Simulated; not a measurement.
# Si started on an Al site and an O vacancy in spinel ZnAl2O4, 55 atoms, charge 0

Aim: let the atoms about the defect relax, then read the frontier levels and the spin by PBEsol and HSE06.

Program: an electronic-structure code, PAW, plane waves. These are calculated values, not measurements.

**1. The starting cell**

55 atoms (8 Zn, 15 Al, 31 O, 1 Si); a = 8.091 Å, b = 8.091 Å, c = 8.091 Å, α = 90.00°, β = 90.00°, γ = 90.00°. All atoms were shaken off their sites by about 0.02 Å along each axis. Defect site 1: (0.500, 0.500, 0.500). Defect site 2: (0.486, 0.486, 0.264). Starting moments add up to 1 μB.

Steps to follow: (2) PBEsol relaxation at the single k point (¼, ¼, ¼), on 8 threads of Arm Neoverse-V1; (3) HSE06 single point at the single k point (¼, ¼, ¼), on 8 threads of Arm Neoverse-V1.

**2. Relaxation of the positions (PBEsol)**

Contents of in.yaml:

```yaml
crystal:
  lattice:
    - [8.090807, 0.000000, 0.000000]
    - [0.000000, 8.090807, 0.000000]
    - [0.000000, 0.000000, 8.090807]
  atoms:
    - { symbol: Zn, position: [0.873592, 0.375715, 0.378937] }
    - { symbol: Zn, position: [0.379241, 0.876169, 0.379246] }
    - { symbol: Zn, position: [0.375880, 0.371316, 0.882279] }
    - { symbol: Zn, position: [0.126624, 0.122863, 0.122359] }
    - { symbol: Zn, position: [0.876359, 0.876567, 0.877450] }
    - { symbol: Zn, position: [0.626909, 0.625706, 0.127682], spin: 0.111 }
    - { symbol: Zn, position: [0.621671, 0.122395, 0.627903] }
    - { symbol: Zn, position: [0.125771, 0.624006, 0.628011] }
    - { symbol: Al, position: [0.504883, 0.001321, 0.002007] }
    - { symbol: Al, position: [0.747489, 0.253419, 0.002817] }
    - { symbol: Al, position: [0.753672, 0.999018, 0.251852] }
    - { symbol: Al, position: [0.999763, 0.499183, 0.002761] }
    - { symbol: Al, position: [0.247385, 0.754001, 0.996475] }
    - { symbol: Al, position: [0.997590, 0.999743, 0.503035] }
    - { symbol: Al, position: [0.247677, 0.251257, 0.494257] }
    - { symbol: Al, position: [0.248246, 0.499170, 0.251093], spin: 0.111 }
    - { symbol: Al, position: [0.496541, 0.248897, 0.248364], spin: 0.111 }
    - { symbol: Al, position: [0.745528, 0.751803, 0.498607] }
    - { symbol: Al, position: [0.249441, 0.000906, 0.748501] }
    - { symbol: Al, position: [0.749107, 0.500380, 0.747528] }
    - { symbol: Al, position: [0.999348, 0.752232, 0.251967] }
    - { symbol: Al, position: [0.998657, 0.248535, 0.746847] }
    - { symbol: Al, position: [0.502513, 0.748356, 0.751659] }
    - { symbol: O, position: [0.511410, 0.011340, 0.235931] }
    - { symbol: O, position: [0.733775, 0.234909, 0.238212] }
    - { symbol: O, position: [0.512021, 0.237158, 0.012215] }
    - { symbol: O, position: [0.733454, 0.012822, 0.013570] }
    - { symbol: O, position: [0.013097, 0.513071, 0.239148] }
    - { symbol: O, position: [0.232982, 0.733663, 0.229454] }
    - { symbol: O, position: [0.017389, 0.738417, 0.012286] }
    - { symbol: O, position: [0.238619, 0.514300, 0.017252] }
    - { symbol: O, position: [0.012350, 0.011142, 0.737504] }
    - { symbol: O, position: [0.236894, 0.236991, 0.736560] }
    - { symbol: O, position: [0.011215, 0.238194, 0.513308] }
    - { symbol: O, position: [0.238551, 0.016276, 0.518690] }
    - { symbol: O, position: [0.263499, 0.262187, 0.262821] }
    - { symbol: O, position: [0.487127, 0.262954, 0.487184], spin: 0.111 }
    - { symbol: O, position: [0.265439, 0.485145, 0.486490], spin: 0.111 }
    - { symbol: O, position: [0.514323, 0.510224, 0.736235], spin: 0.111 }
    - { symbol: O, position: [0.734797, 0.734265, 0.738681] }
    - { symbol: O, position: [0.512180, 0.735903, 0.511470], spin: 0.111 }
    - { symbol: O, position: [0.737168, 0.511397, 0.515280], spin: 0.111 }
    - { symbol: O, position: [0.762625, 0.761691, 0.263263] }
    - { symbol: O, position: [0.987380, 0.986056, 0.264208] }
    - { symbol: O, position: [0.986944, 0.759508, 0.484745] }
    - { symbol: O, position: [0.763220, 0.985641, 0.487833] }
    - { symbol: O, position: [0.763088, 0.261083, 0.765665] }
    - { symbol: O, position: [0.986670, 0.485401, 0.768890] }
    - { symbol: O, position: [0.984230, 0.264394, 0.989763] }
    - { symbol: O, position: [0.769677, 0.486000, 0.988235] }
    - { symbol: O, position: [0.263986, 0.765458, 0.760480] }
    - { symbol: O, position: [0.486216, 0.986940, 0.760600] }
    - { symbol: O, position: [0.482374, 0.762785, 0.986211] }
    - { symbol: O, position: [0.268322, 0.984311, 0.983561] }
    - { symbol: Si, position: [0.503455, 0.507691, 0.499780], spin: 0.111 }
  symmetry: { detect: false }
kpoints:
  mp_grid: { grid: [1, 1, 1], shift: [0.25, 0.25, 0.25] }
hamiltonian:
  xc: pbesol
magnetization:
  spin_polarized: true
scf:
  occupations: { method: fermi_dirac, width: 0.01 }
relax:
  f_tol: 0.03
  max_steps: 80
  escape_saddle: false
  adjacent_minimum: "off"
output:
  forces: true
  eigenvalues: true
  populations: true
```

Started as:

```bash
$ dft run in.yaml --threads 8 --pin off --max-ram 13300MiB --runs-dir r --events-out ev --progress --plain
```

What it wrote:

```text
Pseudopotentials: kind: paw
Functional definition: PBEsol
  exchange = pbesol_x
  correlation = pbesol_c
Crystal: 55 atoms, lattice volume = 529.634 Å³
Basis set: ecut = 420 eV, 10395 PW (Γ), exchange–correlation on 120×120×120 points (8 copies of the dense FFT grid, shifted against one another)
Bands: 221, of which v1, the nominal top of the filled ones, is band 166 counted from 1 (165 counted from 0)
Symmetry: 1 space group operations
k-points: 1
Non-local potential: Zn, projectors of the file, l = 0: 2, l = 1: 2, l = 2: 3, l = 3: 1
Non-local potential: Al, projectors of the file, l = 0: 2, l = 1: 2, l = 2: 1
Non-local potential: O, projectors of the file, l = 0: 2, l = 1: 2, l = 2: 1
Non-local potential: Si, projectors of the file, l = 0: 2, l = 1: 2, l = 2: 2
PAW form: soft (Blöchl's): semilocal exchange-correlation on the pseudo side does not see the compensation charge
PAW frozen core: Zn, regenerated for the run's functional, and the local potential with it (the file was generated under x = pbe(κ = 0.804, μ = 0.2195149727645171), c = pbe(β = 0.06672455060314922))
PAW frozen core: Al, regenerated for the run's functional, and the local potential with it (the file was generated under x = pbe(κ = 0.804, μ = 0.2195149727645171), c = pbe(β = 0.06672455060314922))
PAW frozen core: O, regenerated for the run's functional, and the local potential with it (the file was generated under x = pbe(κ = 0.804, μ = 0.2195149727645171), c = pbe(β = 0.06672455060314922))
PAW frozen core: Si, regenerated for the run's functional, and the local potential with it (the file was generated under x = pbe(κ = 0.804, μ = 0.2195149727645171), c = pbe(β = 0.06672455060314922))
PAW one-centre angular grid: Zn, 590 points (default); XC on 64 Gauss nodes
PAW one-centre angular grid: Al, 110 points (default); XC on 64 Gauss nodes
PAW one-centre angular grid: O, 110 points (default); XC on 64 Gauss nodes
PAW one-centre angular grid: Si, 110 points (default); XC on 64 Gauss nodes
Initial density: superposition of atomic densities (chi_scale 0.1, normalization cell, long waves kept (reshape's long-wave potential 0.36 eV rms))
Starting moments: Σ|m| = 0.999 μB on 9 of 55 sites
Initial wavefunctions: pseudopotential atomic-orbital guess
Functional: x = pbesol(κ = 0.804, μ = 0.12345679012345678), c = pbesol(β = 0.046)
SCF iter   1: F=—  HF=-52202.263229 eV  |F-HF|=—  |Δ(HF+E_count)|=         —  Δρ=5.69e-2 (↑5.56e-2 ↓5.69e-2)  dr2=5.19e1  dr2_m=9.17e-2  M=0.954 μB ∫|m|=0.987 μB  β_m=0.30  ethr=3.10e-3  ⟨swp⟩=6.0  Hψ=1800  notcnv=0  defer=56
preconditioner: auto → Resta (q_TF=auto, 2.523 Å⁻¹)  ε∞=4.0  [insulator: Δε(μ)=0.075 eV  Ē_g=16.833 eV  σ=0.010 eV  W_gap=0.95  n_scr=146 (ndim 8)  ℏωp=29.4 eV  f_vac=0.000  D(μ)=4.54/eV (n_scr^D=18)  ε∞_Penn≈4.0]
spin=Collinear: Resta preconditioning applied to the charge; magnetization (m = ρ↑ − ρ↓) channel mixes plain (no charge-response kernel on spin).
SCF iter   2: F=—  HF=-52189.782569 eV  |F-HF|=—  |Δ(HF+E_count)|=    1.25e1  Δρ=3.13e-2 (↑3.03e-2 ↓3.13e-2)  dr2=1.67e1  dr2_m=4.42e-2  M=0.999 μB ∫|m|=1.023 μB  β_m=0.30  ethr=3.10e-3  ⟨swp⟩=2.0  Hψ=798  notcnv=0  defer=92
SCF iter   3: F=—  HF=-52184.638268 eV  |F-HF|=—  |Δ(HF+E_count)|=    5.14e0  Δρ=1.22e-2 (↑1.19e-2 ↓1.22e-2)  dr2=1.68e0  dr2_m=2.02e-2  M=1.000 μB ∫|m|=1.021 μB  β_m=0.30  ethr=3.10e-3  ⟨swp⟩=3.0  Hψ=644  notcnv=0  defer=92
SCF iter   4: F=—  HF=-52184.102182 eV  |F-HF|=—  |Δ(HF+E_count)|=   5.36e-1  Δρ=2.54e-3 (↑2.36e-3 ↓2.54e-3)  dr2=7.16e-2  dr2_m=1.01e-2  M=0.999 μB ∫|m|=1.024 μB  β_m=0.30  ethr=5.07e-4  ⟨swp⟩=2.0  Hψ=798  notcnv=0  defer=92
SCF iter   5: F=—  HF=-52184.049102 eV  |F-HF|=—  |Δ(HF+E_count)|=   5.31e-2  Δρ=3.39e-3 (↑3.39e-3 ↓2.94e-3)  dr2=8.85e-2  dr2_m=5.50e-3  M=1.000 μB ∫|m|=1.028 μB  β_m=0.30  ethr=2.16e-5  ⟨swp⟩=3.0  Hψ=648  notcnv=0  defer=92
SCF iter   6: F=—  HF=-52184.038238 eV  |F-HF|=—  |Δ(HF+E_count)|=   1.09e-2  Δρ=2.44e-3 (↑2.44e-3 ↓2.14e-3)  dr2=4.71e-2  dr2_m=3.02e-3  M=1.000 μB ∫|m|=1.032 μB  β_m=0.30  ethr=2.16e-5  ⟨swp⟩=2.0  Hψ=449  notcnv=0  defer=92
SCF iter   7: F=—  HF=-52184.037696 eV  |F-HF|=—  |Δ(HF+E_count)|=   5.42e-4  Δρ=8.33e-4 (↑8.33e-4 ↓6.88e-4)  dr2=3.11e-3  dr2_m=1.71e-3  M=1.000 μB ∫|m|=1.035 μB  β_m=0.30  ethr=1.42e-5  ⟨swp⟩=3.0  Hψ=638  notcnv=0  defer=92
Mixer restart at iter 7: flushing history
spin-set hold released at iteration 7 (site moments contracting): the magnetisation degrees of freedom join the quasi-Newton model from the next iteration; the mixer history was flushed
SCF iter   8: F=—  HF=-52184.037619 eV  |F-HF|=—  |Δ(HF+E_count)|=   7.71e-5  Δρ=5.88e-4 (↑5.88e-4 ↓4.91e-4)  dr2=1.33e-3  dr2_m=9.63e-4  M=1.000 μB ∫|m|=1.037 μB  β_m=0.63  ethr=9.39e-7  ⟨swp⟩=2.5  Hψ=529  notcnv=0  defer=92
SCF iter   9: F=—  HF=-52184.038717 eV  |F-HF|=—  |Δ(HF+E_count)|=   1.10e-3  Δρ=9.52e-5 (↑9.52e-5 ↓8.93e-5)  dr2=4.24e-5  dr2_m=2.97e-5  M=1.000 μB ∫|m|=1.045 μB  β_m=0.73  ethr=4.01e-7  ⟨swp⟩=2.5  Hψ=701  notcnv=0  defer=92
SCF iter  10: F=—  HF=-52184.038799 eV  |F-HF|=—  |Δ(HF+E_count)|=   8.20e-5  Δρ=7.73e-5 (↑6.87e-5 ↓7.73e-5)  dr2=5.39e-5  dr2_m=5.63e-6  M=1.000 μB ∫|m|=1.046 μB  β_m=0.75  ethr=6.80e-9  ⟨swp⟩=13.0  Hψ=2850  notcnv=0
SCF iter  11: F=—  HF=-52184.038797 eV  |F-HF|=—  |Δ(HF+E_count)|=   2.48e-6  Δρ=2.19e-5 (↑2.19e-5 ↓1.89e-5)  dr2=4.66e-6  dr2_m=3.09e-7  M=1.000 μB ∫|m|=1.047 μB  β_m=0.66  ethr=6.80e-9  ⟨swp⟩=4.0  Hψ=1757  notcnv=0
SCF iter  12: F=-52184.038795 eV  HF=-52184.038795 eV  |F-HF|=1.58e-7  |Δ(HF+E_count)|=   1.76e-6  Δρ=5.93e-6 (↑5.93e-6 ↓5.57e-6)  dr2=5.02e-7  dr2_m=5.09e-8  M=1.000 μB ∫|m|=1.047 μB  ethr=1.41e-9  ⟨swp⟩=4.0  Hψ=1340  notcnv=0
SCF 1 converged in 12 iterations: F = -52184.038795 eV  dr2 = 5.02e-7
relax step   1: F+E_penalty+E_count = -52184.03879525 eV  Δ(F+E_penalty+E_count) = +0.000e0 eV  max|allowed force component| = 1.525e0 eV/Å  Δτ_max = 0.0000 Å  (12 SCF iters, dr2 threshold 2.25e-5 eV, accepted)
[... from here on, the SCF cycles and remarks between the steps are left out ...]
relax step   2: F+E_penalty+E_count = -52184.78323583 eV  Δ(F+E_penalty+E_count) = -7.444e-1 eV  max|allowed force component| = 9.607e-1 eV/Å  Δτ_max = 0.1664 Å  (7 SCF iters, dr2 threshold 1.00e-4 eV, accepted)
relax step   3: F+E_penalty+E_count = -52185.20908359 eV  Δ(F+E_penalty+E_count) = -4.258e-1 eV  max|allowed force component| = 4.748e-1 eV/Å  Δτ_max = 0.2000 Å  (7 SCF iters, dr2 threshold 5.77e-5 eV, accepted)
relax step   4: F+E_penalty+E_count = -52185.37023082 eV  Δ(F+E_penalty+E_count) = -1.611e-1 eV  max|allowed force component| = 1.743e-1 eV/Å  Δτ_max = 0.1313 Å  (7 SCF iters, dr2 threshold 5.50e-5 eV, accepted)
relax step   5: F+E_penalty+E_count = -52185.38634931 eV  Δ(F+E_penalty+E_count) = -1.612e-2 eV  max|allowed force component| = 8.206e-2 eV/Å  Δτ_max = 0.0600 Å  (7 SCF iters, dr2 threshold 4.10e-6 eV, accepted)
relax step   6: F+E_penalty+E_count = -52185.38839187 eV  Δ(F+E_penalty+E_count) = -2.043e-3 eV  max|allowed force component| = 3.781e-2 eV/Å  Δτ_max = 0.0154 Å  (6 SCF iters, dr2 threshold 9.08e-7 eV, accepted)
relax step   7: F+E_penalty+E_count = -52185.38871884 eV  Δ(F+E_penalty+E_count) = -3.270e-4 eV  max|allowed force component| = 8.843e-3 eV/Å  Δτ_max = 0.0047 Å  (6 SCF iters, accepted)
SCF converged after 6 iterations
Magnetization: 1.0000 μB (166.0000 up, 165.0000 down)
Absolute magnetization: 1.0553 μB (∫|ρ↑−ρ↓|, with the PAW one-centre terms)
Spin contamination: 0.0023 ħ² per cell (⟨S²⟩ above its minimum at these occupations)
Per-site moments (μB) at R_I (Å): [(0.0014401140094893493, 0.7996500428112264), (0.001438657317873047, 0.7996028240057689), (0.006017045075433617, 0.8010251504884963), (0.0030031829654030636, 0.8027470403369168), (0.0014434272220871978, 0.799923401522432), (0.02464265007800158, 0.8830333679227902), (0.0020918183417332125, 0.799049008799306), (0.002089739243159434, 0.7990250721853476), (0.002850023 [...]
Free energy (F): -52185.388719 eV
Harris-Foulkes:  -52185.388719 eV  (|F-HF|=9.23e-9)
Internal energy: -52185.388719 eV  (E = F + TS)
E sigma→0 (E₀):  -52185.388719 eV
Entropy (-TS):   -0.000000 eV (-0.000 meV/atom)
Fermi energy:    11.863595 eV
--- Per-component energies (eV) ---
  E_band       = 494.167018
  E_kinetic    = 6993.756752
  E_local      = -24457.110018  (includes V_loc(G=0)·N_el)
  E_nonlocal   = 6619.753509
  E_hartree    = 9793.801838
  E_xc         = -4025.041696
  E_vxc        = -3851.745107  (∫ρ·V_xc dr)
  E_paw        = -26413.015332  (= ΣΔE_a)
  E_vpaw       = -4398.169906  (= ΣTr[D̂ρ^β])
  E_aug_tail   = 0.074622  (compensation charges beyond the density's cutoff)
  E_ewald      = -20705.399805
  E_core_change = 7.791411  (= ΣΔE_core)
  E_smearing   = -0.000000  (= −TS)
  E_closure    = 0.000000  (closes the sum)
  Σ components = -52185.388719   (vs F -52185.388719, Δ=0.00e0)
--- Forces (eV/Å), atoms counted from 1 ---
  atom   1  Zn    -0.00160960     0.00042544     0.00009134
  atom   2  Zn     0.00212279    -0.00180758     0.00079609
  atom   3  Zn     0.00188814    -0.00167860     0.00241363
  atom   4  Zn    -0.00062464    -0.00092762     0.00239361
  atom   5  Zn    -0.00006439     0.00071362    -0.00059805
  atom   6  Zn    -0.00180314    -0.00301354     0.00203334
  atom   7  Zn    -0.00345547    -0.00148189    -0.00368496
  atom   8  Zn     0.00060788    -0.00506240    -0.00362528
  atom   9  Al     0.00295455     0.00271300     0.00124059
  atom  10  Al    -0.00281610    -0.00459344     0.00294153
  atom  11  Al    -0.00231420    -0.00014745     0.00057782
  atom  12  Al     0.00074546     0.00242521     0.00178643
  atom  13  Al    -0.00311629    -0.00242425     0.00256309
  atom  14  Al     0.00144544     0.00294446    -0.00002606
  atom  15  Al     0.00824385     0.00884370    -0.00040736
  atom  16  Al     0.00388616    -0.00147749     0.00488433
  atom  17  Al    -0.00075463     0.00061096     0.00318131
  atom  18  Al    -0.00025194    -0.00119218    -0.00392165
  atom  19  Al    -0.00178043    -0.00107930    -0.00015102
  atom  20  Al     0.00225011    -0.00000225    -0.00159108
  atom  21  Al     0.00011242    -0.00077242    -0.00116881
  atom  22  Al    -0.00155544    -0.00211913     0.00028925
  atom  23  Al    -0.00154271     0.00466265    -0.00571685
  atom  24  O      0.00179039    -0.00113097    -0.00248116
  atom  25  O      0.00289292     0.00056499    -0.00153900
  atom  26  O     -0.00010614     0.00254839    -0.00004106
  atom  27  O     -0.00035882     0.00278128     0.00178423
  atom  28  O     -0.00208947     0.00046736    -0.00279563
  atom  29  O     -0.00165985     0.00296810    -0.00269531
  atom  30  O      0.00347479     0.00044028     0.00206324
  atom  31  O     -0.00013955     0.00026894     0.00035979
  atom  32  O      0.00136892     0.00157800     0.00308108
  atom  33  O      0.00039963    -0.00046138    -0.00125117
  atom  34  O     -0.00151959     0.00196772    -0.00084222
  atom  35  O      0.00132811    -0.00017580     0.00028443
  atom  36  O      0.00145504     0.00258862    -0.00026287
  atom  37  O     -0.00447630     0.00046465     0.00200875
  atom  38  O      0.00086188    -0.00370631     0.00116727
  atom  39  O     -0.00409258    -0.00466291    -0.00104633
  atom  40  O     -0.00051864    -0.00025470    -0.00138860
  atom  41  O      0.00021973     0.00150853    -0.00292329
  atom  42  O      0.00193452    -0.00066242    -0.00268750
  atom  43  O     -0.00156197    -0.00144331    -0.00259919
  atom  44  O      0.00231328     0.00097427    -0.00421339
  atom  45  O      0.00044627    -0.00126321    -0.00109739
  atom  46  O     -0.00279609     0.00053172     0.00004195
  atom  47  O     -0.00020450     0.00250320     0.00060574
  atom  48  O      0.00185768    -0.00127111    -0.00057937
  atom  49  O     -0.00146472     0.00033282     0.00183332
  atom  50  O      0.00004914     0.00309062     0.00429581
  atom  51  O      0.00302252    -0.00024806     0.00216646
  atom  52  O     -0.00023749     0.00217228    -0.00109338
  atom  53  O      0.00238472    -0.00029142     0.00498612
  atom  54  O     -0.00126861    -0.00272609     0.00302943
  atom  55  Si    -0.00581644    -0.00497987    -0.00245870
  max |Σ_I F_I| component: 5.66e-5 eV/Å
--- Band table (eV) ---
  k-point 0 ↑: bands = [... 153 lower levels ..., "6.6187", "6.6311", "6.6385", "6.6591", "6.7426", "6.7512", "6.8502", "6.9105", "6.9832", "7.0871", "7.1253", "8.3266", "11.6904", "12.4545", "12.9419", "13.2394", "13.6638", "13.8487", "13.9786", "14.1400", "14.3876", "14.4707", "15.1307", "15.3436", ... 44 higher levels ...]
[... 1 line left out ...]
--- Relaxed structure (7 steps of the walk, 7 accepted, 0 SCFs on fresh bases) ---
  F+E_penalty+E_count = -52185.38871884 eV   max|allowed force component| = 8.843e-3 eV/Å
  atoms:
    - { symbol: Zn, position: [0.8730956646405763, 0.3745038607166763, 0.37418928960308856] }
    - { symbol: Zn, position: [0.3746481069810376, 0.8729544251062882, 0.374172394345393] }
[... 3 atoms left out ...]
    - { symbol: Zn, position: [0.5824192759378428, 0.5822963094192563, 0.1597771040440793] }
[... 9 atoms left out ...]
    - { symbol: Al, position: [0.25014232366985517, 0.5026599171174794, 0.24339492379637448] }
    - { symbol: Al, position: [0.5028129907466073, 0.2500413445680228, 0.24338186662274233] }
[... 18 atoms left out ...]
    - { symbol: O, position: [0.2698057069822586, 0.26965235760077283, 0.2639943905970705] }
    - { symbol: O, position: [0.49304108655275536, 0.27766259583934977, 0.4832193184181559] }
    - { symbol: O, position: [0.27779063433977647, 0.49288114666357796, 0.48323541396533476] }
[... 2 atoms left out ...]
    - { symbol: O, position: [0.5133420673750381, 0.7350721299291446, 0.5183833540995997] }
    - { symbol: O, position: [0.7352074951624862, 0.5132159756052844, 0.5183610423197547] }
[... 12 atoms left out ...]
    - { symbol: Si, position: [0.5064476662399614, 0.5063170011213375, 0.4986948870138661] }
--- Löwdin populations: 55 sites ---
  site symbol       q [e]    m [muB]
     0     Zn     10.5021     0.0112
     1     Zn     10.5021     0.0112
     2     Zn     10.5212     0.0343
     3     Zn     10.5065     0.0167
     4     Zn     10.4953     0.0110
     5     Zn     10.7522     0.0147
     6     Zn     10.5073     0.0127
     7     Zn     10.5073     0.0126
     8     Al      1.8269     0.0109
     9     Al      1.8287     0.0054
    10     Al      1.8191     0.0050
    11     Al      1.8269     0.0109
    12     Al      1.8287     0.0054
    13     Al      1.8271     0.0041
    14     Al      1.8298     0.0096
    15     Al      2.0528     0.0618
    16     Al      2.0531     0.0619
    17     Al      1.8313     0.0039
    18     Al      1.8210     0.0047
    19     Al      1.8305     0.0141
    20     Al      1.8191     0.0050
    21     Al      1.8210     0.0047
    22     Al      1.8305     0.0141
    23      O      6.8858     0.0033
    24      O      6.8843     0.0041
    25      O      6.8871     0.0250
    26      O      6.8819     0.0039
    27      O      6.8858     0.0033
    28      O      6.8843     0.0041
    29      O      6.8818     0.0039
    30      O      6.8871     0.0250
    31      O      6.8786     0.0027
    32      O      6.8849     0.0054
    33      O      6.8834     0.0036
    34      O      6.8834     0.0036
    35      O      6.8780     0.0144
    36      O      6.8304     0.0243
    37      O      6.8304     0.0244
    38      O      6.8333     0.0069
    39      O      6.8803     0.0039
    40      O      6.8413     0.0327
    41      O      6.8413     0.0326
    42      O      6.8689     0.0005
    43      O      6.8804     0.0035
    44      O      6.8843     0.0034
    45      O      6.8843     0.0034
    46      O      6.8879     0.0044
    47      O      6.8822     0.0078
    48      O      6.8833     0.0037
    49      O      6.8647     0.0104
    50      O      6.8879     0.0044
    51      O      6.8822     0.0078
    52      O      6.8647     0.0104
    53      O      6.8833     0.0037
    54     Si      2.8339     0.2794
  spilling = 0.008845 (of n_electrons = 331.000000)
```

Wall time 70 s (8 threads of Arm Neoverse-V1, shared host); peak memory 1.6 GiB.

Recorded steps of the relaxation:

```
accepted step  energy change (eV)  largest force component (eV/Å)  SCF cycles
            1               0.000                           1.525          12
            2              -0.744                           0.961           7
            3              -1.170                           0.475           7
            4              -1.331                           0.174           7
            5              -1.348                           0.082           7
            6              -1.350                           0.038           6
            7              -1.350                           0.009           6
```

Largest shifts, less the median shift:

```
atom  shift (Å)      dx      dy      dz
 Zn6      0.581  -0.370  -0.359   0.268
 O37      0.120   0.038   0.111  -0.024
 O38      0.107   0.090   0.055  -0.018
 O39      0.107  -0.037  -0.003  -0.100
 O31      0.101  -0.085   0.003  -0.055
 O50      0.092  -0.089  -0.016   0.017
 O26      0.076   0.020  -0.072  -0.015
 Al9      0.074  -0.037  -0.064   0.003
```

The shell about the placed atom Si55 (Å):

```
atom  before (Å)  after (Å)  own shift (Å)
 O39       1.915      1.815          0.111
 O37       1.987      1.857          0.132
 O38       1.937      1.857          0.121
 O41       1.850      1.858          0.057
 O42       1.895      1.859          0.033
Al18       2.782      2.810          0.055
Al20       2.823      2.869          0.066
Al23       2.819      2.869          0.040
```

At the single k point (¼, ¼, ¼) the filled levels end at 11.690 eV and the empty ones begin at 12.037 eV, a spacing of 0.35 eV.

Largest Löwdin moments: Si55 +0.28, Al17 +0.06, Al16 +0.06, Zn3 +0.03, O41 +0.03, O42 +0.03.

[end of part 1 of 2]
